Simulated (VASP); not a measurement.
# PbSe (Fm-3m) in VASP: a series of runs

The runs below take PbSe through single point, with r2SCAN, PBE.

Program: VASP 6.6.1. These are calculated values, not measurements. Logs are shortened: lines on timing, memory, paths and dates and some standing lists are left out, and cuts for length are marked.

**Measured values to compare with.**

From a printed reference work, monograph, for a bulk crystal of PbSe: band gap 0.15 eV (direct) at 4.2 K; band gap 0.28 eV (direct) at 300 K.

How close the calculation comes is told below.

## (1) The cell of the first run

The structure is cubic, space group Fm-3m (No. 225). The conventional cell has a = 6.115 Å, b = 6.115 Å, c = 6.115 Å, α = 90.00°, β = 90.00°, γ = 90.00°. Pb (site symmetry m-3m) has 6 Se at 3.06 Å within 4.0 Å. Within 4.0 Å of Se (site symmetry m-3m) lie 6 Pb at 3.06 Å.

## (2) Single point, r2SCAN (28.58 Å³/atom)

POSCAR reads:

```
PbSe
1.0
    0.0000000000      3.0574840155      3.0574840155
    3.0574840155      0.0000000000      3.0574840155
    3.0574840155      3.0574840155      0.0000000000
Pb Se
1 1
Direct
    0.0000000000      0.0000000000      0.0000000000
    0.5000000000      0.5000000000      0.5000000000
```

INCAR.step1 reads:

```
SYSTEM = PbSe
PREC = Accurate
ENCUT = 550
ISMEAR = 0
SIGMA = 0.01
LREAL = .False.
LASPH = .True.
NELM = 120
NBANDS = 17
GGA = PE
ALGO = Normal
EDIFF = 1E-5
LWAVE = .True.
LCHARG = .False.
GGA_COMPAT = .False.
```

INCAR.step2 reads:

```
SYSTEM = PbSe
PREC = Accurate
ENCUT = 550
EDIFF = 1E-6
ISMEAR = 0
SIGMA = 0.01
LREAL = .False.
LASPH = .True.
NELM = 120
ALGO = Normal
ISIF = 2
LWAVE = .False.
LCHARG = .False.
METAGGA = R2SCAN
LMIXTAU = .True.
NBANDS = 17
ISTART = 1
GGA_COMPAT = .False.
```

KPOINTS reads:

```
regular mesh
0
Gamma
  6 6 6
  0 0 0
```

Potentials or basis: VASP PAW PBE potentials, release 64 (Pb_d, Se).

Run with:

```console
$ cat potpaw_PBE.64/Pb_d/POTCAR potpaw_PBE.64/Se/POTCAR > POTCAR
$ cp INCAR.step1 INCAR
$ mpirun -np 1 vasp_std > vasp.out
$ cp INCAR.step2 INCAR
$ mpirun -np 1 vasp_std > vasp.out
```

OUTCAR:

```text
SYSTEM = PbSe
   PREC = Accurate
   ENCUT = 550
   EDIFF = 1E-6
   ISMEAR = 0
   LREAL = .False.
   LASPH = .True.
   NELM = 120
   ISIF = 2
   METAGGA = R2SCAN
   ISTART = 1

 ion  position               nearest neighbor table
   1  0.000  0.000  0.000-   2 3.06   2 3.06   2 3.06   2 3.06   2 3.06   2 3.06
   2  0.500  0.500  0.500-   1 3.06   1 3.06   1 3.06   1 3.06   1 3.06   1 3.06

  LATTYP: Found a face centered cubic cell.
 ALAT       =     6.1149680310

  Lattice vectors:

 A1 = (   0.0000000000,   3.0574840155,   3.0574840155)
 A2 = (   3.0574840155,   0.0000000000,   3.0574840155)
 A3 = (   3.0574840155,   3.0574840155,   0.0000000000)

Analysis of symmetry for initial positions (statically):
=====================================================================
 Subroutine PRICEL returns:
 Original cell was already a primitive cell.

 Routine SETGRP: Setting up the symmetry group for a
 face centered cubic supercell.

 Subroutine GETGRP returns: Found 48 space group operations
 (whereof 48 operations were pure point group operations)
 out of a pool of 48 trial point group operations.

The static configuration has the point symmetry O_h .

Analysis of symmetry for dynamics (positions and initial velocities):
=====================================================================
 Subroutine PRICEL returns:
 Original cell was already a primitive cell.

 Routine SETGRP: Setting up the symmetry group for a
 face centered cubic supercell.

 Subroutine GETGRP returns: Found 48 space group operations
 (whereof 48 operations were pure point group operations)
 out of a pool of 48 trial point group operations.

The dynamic configuration has the point symmetry O_h .

 Subroutine INISYM returns: Found 48 space group operations
 (whereof 48 operations are pure point group operations),
 and found     1 'primitive' translations

----------------------------------------------------------------------------------------

                                     Primitive cell

  volume of cell :      57.1640

  direct lattice vectors                    reciprocal lattice vectors
     0.000000000  3.057484016  3.057484016    -0.163533153  0.163533153  0.163533153
     3.057484016  0.000000000  3.057484016     0.163533153 -0.163533153  0.163533153
     3.057484016  3.057484016  0.000000000     0.163533153  0.163533153 -0.163533153

  length of vectors
     4.323935361  4.323935361  4.323935361     0.283247729  0.283247729  0.283247729

  position of ions in fractional coordinates (direct lattice)
     0.000000000  0.000000000  0.000000000
     0.500000000  0.500000000  0.500000000

  ion indices of the primitive-cell ions
   primitive index   ion index
                 1           1
                 2           2

----------------------------------------------------------------------------------------

 KPOINTS: regular mesh

Automatic generation of k-mesh.
 Grid dimensions read from file:
 generate k-points for:    6    6    6

 Generating k-lattice:

  Cartesian coordinates                     Fractional coordinates (reciprocal lattice)
    -0.027255525  0.027255525  0.027255525     0.166666667  0.000000000  0.000000000
     0.027255525 -0.027255525  0.027255525     0.000000000  0.166666667  0.000000000
     0.027255525  0.027255525 -0.027255525     0.000000000  0.000000000  0.166666667

  Length of vectors
     0.047207955  0.047207955  0.047207955

  Shift w.r.t. Gamma in fractional coordinates (k-lattice)
     0.000000000  0.000000000  0.000000000

 Subroutine IBZKPT returns following result:
 ===========================================

 Found     16 irreducible k-points:

 Following reciprocal coordinates:
            Coordinates               Weight
  0.000000  0.000000  0.000000      1.000000
  0.166667  0.000000  0.000000      8.000000
  0.333333  0.000000  0.000000      8.000000
  0.500000  0.000000  0.000000      4.000000
  0.166667  0.166667  0.000000      6.000000
  0.333333  0.166667  0.000000     24.000000
[... 8 lines left out ...]
 -0.333333  0.333333  0.166667     24.000000
 -0.333333  0.500000  0.166667     12.000000
   k-points           NKPTS =     16   k-points in BZ     NKDIM =     16   number of bands    NBANDS=     17
   number of dos      NEDOS =    301   number of ions     NIONS =      2
   total plane-waves  NPLWV =  46656
   dimension x,y,z NGX =    36 NGY =   36 NGZ =   36
   dimension x,y,z NGXF=    72 NGYF=   72 NGZF=   72
   ions per type =               1   1
   NGX,Y,Z   is equivalent  to a cutoff of  13.84, 13.84, 13.84 a.u.
   NGXF,Y,Z  is equivalent  to a cutoff of  27.68, 27.68, 27.68 a.u.
 SYSTEM =  PbSe
   PREC   = accura    normal or accurate (medium, high low for compatibility)
   ISTART =      1    job   : 0-new  1-cont  2-samecut
   ICHARG =      0    charge: 1-file 2-atom 10-const
   ISPIN  =      1    spin polarized calculation?
   LNONCOLLINEAR =      F non collinear calculations
   LSORBIT =      F    spin-orbit coupling
   LASPH  =      T    aspherical Exc in radial PAW
   ENCUT  =  550.0 eV  40.42 Ry    6.36 a.u.   8.27  8.27  8.27*2*pi/ulx,y,z
   NELM   =    120;   NELMIN=  2; NELMDL=  0     # of ELM steps
   EDIFF  = 0.1E-05   stopping-criterion for ELM
   LREAL  =      F    real-space projection
   EDIFFG = 0.1E-04   stopping-criterion for IOM
   NSW    =      0    number of steps for IOM
   IBRION =     -1    ionic relax: 0-MD 1-quasi-New 2-CG
   NFREE  =      0    steps in history (QN), initial steepest desc. (CG)
   ISIF   =      2    stress and relaxation
   ISYM   =      2    0-nonsym 1-usesym 2-fastsym
   POTIM  = 0.5000    time-step for ionic-motion
   TEBEG  =    0.0;   TEEND  =   0.0 temperature during run
   PSTRESS=    0.0 pullay stress
   NELECT =      20.0000    total number of electrons
   NUPDOWN=      -1.0000    fix difference up-down
   EMIN   =  10.00;   EMAX   =-10.00  energy-range for DOS
   EFERMI =   0.00;   METHOD = LEGACY
   ISMEAR =     0;   SIGMA  =   0.01  broadening in eV -4-tet -1-fermi 0-gaus
   EFERMI_NEDOS =   21; number of points for ismear=-14 and -15
   IALGO  =     38    algorithm
   IMIX   =      4    mixing-type and parameters
     AMIX     =   0.40;   BMIX     =  1.00
     AMIX_MAG =   1.60;   BMIX_MAG =  1.00
  volume/ion in A,a.u.               =      28.58       192.88
  Fermi-wavevector in a.u.,A,eV,Ry     =   1.153570  2.179931 18.105597  1.330724
  Thomas-Fermi vector in A             =   2.290213
   LORBIT       =      0    0 simple, 1 ext, 2 COOP (PROOUT), +10 PAW based schemes
   METAGGA = R2SCAN    functional components
   LHFCALC =     F    Hartree Fock is set to
   AEXX    =    0.0000 exact exchange contribution
   IVDW    =     0    specifies the selected vdW correction
   LEPSILON=     F    determine dielectric tensor
   LRPA    =     F    only Hartree local field effects (RPA)
 non-spin polarized calculation
 Gauss-broadening in eV      SIGMA  =   0.01
  energy-cutoff  :      550.00
  volume of cell :       57.16
 maximum number of plane-waves:      1687
 NGX is ok and might be reduce to    36

 number of electron      20.0000000 magnetization

 Free energy of the ion-electron system (eV)
  ---------------------------------------------------
  ext. energy  EPLUGINS =         0.00000000
  ---------------------------------------------------
  free energy    TOTEN  =       -71.93181952 eV

  energy without entropy =      -71.93181952  energy(sigma->0) =      -71.93181952

 E-fermi :   5.0376     XC(G=0): -10.0842

 val. band max:        4.9630654157   @ k =   0.5000   0.0000   0.0000
 cond. band min:       5.5320974854   @ k =   0.5000   0.0000   0.0000
 fundamental gap:      0.5690320697
 Fermi energy:         5.0375601607

 k-point     1 :       0.0000    0.0000    0.0000
  band No.  band energies     occupation
      1     -12.5149      2.00000
      2     -12.5149      2.00000
      3     -12.5149      2.00000
      4     -12.5121      2.00000
      5     -12.5121      2.00000
      6      -9.2237      2.00000
[... 9 lines left out ...]
     16      11.9062      0.00000
     17      13.5806      0.00000

 k-point     2 :       0.1667    0.0000    0.0000
  band No.  band energies     occupation
      1     -12.5195      2.00000
      2     -12.5194      2.00000
      3     -12.5140      2.00000
      4     -12.5061      2.00000
      5     -12.5061      2.00000
      6      -9.0079      2.00000
[... 9 lines left out ...]
     16      12.5046      0.00000
     17      15.4137      0.00000

 k-point     3 :       0.3333    0.0000    0.0000
  band No.  band energies     occupation
      1     -12.5329      2.00000
      2     -12.5329      2.00000
      3     -12.5125      2.00000
      4     -12.4895      2.00000
      5     -12.4895      2.00000
      6      -8.4731      2.00000
[... 9 lines left out ...]
     16      14.0097      0.00000
     17      17.3971      0.00000

 k-point     4 :       0.5000    0.0000    0.0000
  band No.  band energies     occupation
      1     -12.5396      2.00000
      2     -12.5396      2.00000
      3     -12.5121      2.00000
      4     -12.4812      2.00000
      5     -12.4812      2.00000
      6      -8.1150      2.00000
[... 9 lines left out ...]
     16      15.6372      0.00000
     17      15.6390      0.00000
[... 183 lines left out ...]
      1     -12.5859      2.00000
      2     -12.5165      2.00000
      3     -12.5152      2.00000
      4     -12.4867      2.00000
      5     -12.4820      2.00000
      6      -8.0534      2.00000
[... 9 lines left out ...]
     16      15.7581      0.00000
     17      16.1866      0.00000

 k-point    15 :      -0.3333    0.3333    0.1667
  band No.  band energies     occupation
      1     -12.5962      2.00000
      2     -12.5205      2.00000
      3     -12.5020      2.00000
      4     -12.4985      2.00000
      5     -12.4754      2.00000
      6      -7.7975      2.00000
[... 9 lines left out ...]
     16      16.9004      0.00000
     17      17.0939      0.00000

 k-point    16 :      -0.3333    0.5000    0.1667
  band No.  band energies     occupation
      1     -12.6275      2.00000
      2     -12.5179      2.00000
      3     -12.5074      2.00000
      4     -12.4863      2.00000
      5     -12.4697      2.00000
      6      -7.6908      2.00000
[... 9 lines left out ...]
     16      17.2943      0.00000
     17      18.1558      0.00000

------------------------ aborting loop because EDIFF is reached ----------------------------------------

  FORCE on cell =-STRESS in cart. coord.  units (eV):
  Direction    XX          YY          ZZ          XY          YZ          ZX
  --------------------------------------------------------------------------------------
  -------------------------------------------------------------------------------------
  Total        0.6047125      0.6047125      0.6047125      0.0000000      0.0000000      0.0000000
  in kB       16.9487213     16.9487213     16.9487213      0.0000000      0.0000000      0.0000000
  external PRESSURE =      16.9487213 kB  Pullay stress =       0.0000000 kB

 VOLUME and BASIS-vectors are now :
 -----------------------------------------------------------------------------
  energy-cutoff  :      550.00
  volume of cell :       57.16
      direct lattice vectors                 reciprocal lattice vectors
     0.000000000  3.057484016  3.057484016    -0.163533153  0.163533153  0.163533153
     3.057484016  0.000000000  3.057484016     0.163533153 -0.163533153  0.163533153
     3.057484016  3.057484016  0.000000000     0.163533153  0.163533153 -0.163533153

 POSITION                                       TOTAL-FORCE (eV/Angst)
 -----------------------------------------------------------------------------------
      0.00000      0.00000      0.00000        -0.000000      0.000000     -0.000000
      3.05748      3.05748      3.05748         0.000000     -0.000000      0.000000
 -----------------------------------------------------------------------------------
    total drift:                                0.000000      0.000000      0.000000

  FREE ENERGIE OF THE ION-ELECTRON SYSTEM (eV)
  ---------------------------------------------------
  free  energy   TOTEN  =       -71.9318195235 eV

  energy  without entropy=      -71.9318195235  energy(sigma->0) =      -71.93181952
```

Run time: 2.4 min. Hardware: 1 thread of Intel Xeon 8259CL, shared host; peak memory 0.22 GiB.

What came out:

```yaml
Free_energy: -71.9318 eV
Pressure: 1.7 GPa
Band_gap_on_the_k_mesh: 0.57 eV
```

Levels at points of the mesh, in eV from the valence-band top:
```tsv
k point	band 6	band 7	band 8	band 9	band 10	band 11	band 12	band 13	band 14	band 15
(0.00, 0.00, 0.00)	-14.19	-6.35	-2.05	-2.05	-2.05	5.04	5.04	5.04	6.94	6.94
(0.50, 0.00, 0.00)	-13.08	-9.09	-1.63	-1.63	0.00	0.57	1.90	1.90	9.09	10.67
(0.50, 0.50, 0.00)	-12.67	-7.56	-5.19	-3.42	-3.42	4.00	6.00	6.00	6.48	11.83
```

Caveat: the PAW data sets were made with another functional, which shifts forces and pressure a little; spin-orbit coupling is left out, which moves the levels of the heavy elements.

[end of part 1 of 2]
